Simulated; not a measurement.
## SiSb₃: from a trial structure to a relaxed crystal

These are results of an electronic-structure code, DFT PBE, scalar-relativistic, plane waves, PAW, not measurements. Cutoff 420 eV, Γ-centred k mesh, Gaussian smearing, no spin polarisation in the final step.

The start puts SiSb₃ on the BiF3 (D0_3) structure type (Fm-3m, No. 225), with Si in place of Bi, Sb in place of F, at a guessed volume.

```
Si Sb
1.0
     0.00000    3.83173    3.83173
     3.83173    0.00000    3.83173
     3.83173    3.83173    0.00000
Si Sb
1 3
Cartesian
  0.0000 0.0000 0.0000
  3.8317 3.8317 3.8317
  1.9159 1.9159 1.9159
  5.7476 5.7476 5.7476
```

Cell and atoms relax at zero pressure; the relaxation can't lower the symmetry of the start. After a coarse first stage the cell is made exact in the group found at 0.06 Å.

Energies over the elements count from the elements' standard structures at the same level, with no empirical corrections.

Q: Describe the relaxed structure.

A: It keeps Fm-3m (No. 225). The result has the BiF3 (D0_3) structure. Conventional cell: a = 7.316 Å. Si is coordinated by 8 Sb at 3.17 Å and 6 Sb at 3.66 Å; Sb on Wyckoff site b (1 atom of the primitive cell) is coordinated by 8 Sb at 3.17 Å and 6 Si at 3.66 Å; Sb on Wyckoff site c (2 atoms of the primitive cell) has 4 Sb at 3.17 Å, 4 Si at 3.17 Å and 6 Sb at 3.66 Å.

```xyz
4
Lattice="0.0000 3.6579 3.6579 3.6579 0.0000 3.6579 3.6579 3.6579 0.0000" Properties=species:S:1:pos:R:3 pbc="T T T"
Si    0.0000    0.0000    0.0000
Sb    3.6579    3.6579    3.6579
Sb    1.8290    1.8290    1.8290
Sb    5.4869    5.4869    5.4869
```

Q: What are its volume, energy, density and gap?

A: The volume per atom is 24.47 Å³ and the density is 6.67 g/cm³. The energy over the elements is 0.44 eV/atom and the gap on the 12×12×12 mesh is 0 eV (a metal).

The final run used a 12×12×12 mesh on its 4-atom cell and 0.10 eV smearing. For metals, differences of a few meV/atom aren't resolved. Spin–orbit coupling is left out. A structure relaxed within its symmetry needn't be a true minimum.

Cost: 3 runs of about 0.86 core-minutes in all, on Arm Neoverse V2 (shared hosts).